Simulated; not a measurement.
All numbers below come from DFT PBE, scalar-relativistic, plane waves, PAW. Settings: cutoff 420 eV, Γ-centred meshes spaced at most about 0.3 Å⁻¹, and about 0.25 Å⁻¹ or finer for metals (2π included), Gaussian smearing. No spin polarisation in the final relaxations.

These are static total energies at zero pressure.

Compare these two cells of AlCl2F, each relaxed at this level.

1.

Space group P6/mmm (No. 191). a = 5.226 Å, b = 5.226 Å, c = 3.482 Å, α = 90.00°, β = 90.00°, γ = 120.00°
| atom | site | symmetry | x | y | z |
| --- | --- | --- | --- | --- | --- |
| Al | 1a | 6/mmm | 0.0000 | 0.0000 | 0.0000 |
| Cl | 2d | -6m2 | 0.3333 | 0.6667 | 0.5000 |
| F | 1b | 6/mmm | 0.0000 | 0.0000 | 0.5000 |

2.

Space group P4/mmm (No. 123). a = 4.113 Å, b = 4.113 Å, c = 4.583 Å, α = 90.00°, β = 90.00°, γ = 90.00°
| atom | site | symmetry | x | y | z |
| --- | --- | --- | --- | --- | --- |
| Al | 1d | 4/mmm | 0.5000 | 0.5000 | 0.5000 |
| Cl | 1b | 4/mmm | 0.0000 | 0.0000 | 0.5000 |
| Cl | 1c | 4/mmm | 0.5000 | 0.5000 | 0.0000 |
| F | 1a | 4/mmm | 0.0000 | 0.0000 | 0.0000 |

Task: Which is lower in energy, and by how much?

Result: Cell 1 is lower, by 134 meV/atom. Cell 1 has space group P6/mmm (No. 191), 20.6 Å³/atom and no gap on its mesh; cell 2 has space group P4/mmm (No. 123), 19.4 Å³/atom and no gap. Counting Cl or F atoms around Al (for each partner element, those within 1.25 times its shortest distance or 1.15 times the sum of covalent radii, where it is the nearest in units of that sum or under 1.3), cell 1 and cell 2 both have Al 2. Both come from invented guesses. A third cell relaxed alike, in P4/mmm, lies 1.28 eV/atom below the lower of the two.

No dispersion correction is applied, so the spacing and binding between layers, chains or molecules are poorly described (P6/mmm, P4/mmm), and this can change margins and order among such cells. A magnetic state wasn't ruled out in cells without spin, among them P4/mmm. Cells relaxed within their symmetry can be saddle points.

Cost: 3 of the runs behind this (PBE cell relaxation; inputs of 4 atoms) needed 4.7 to 22 s of wall time each, on one thread of AMD EPYC 9R45 (Zen 5). Launch command: `dft run input.yaml --threads 1 --pin off --max-ram 2560MiB --backend cpu --events-out ev --progress --plain --runs-dir out`. The hosts were shared, so the times are rough. The program was a development build.
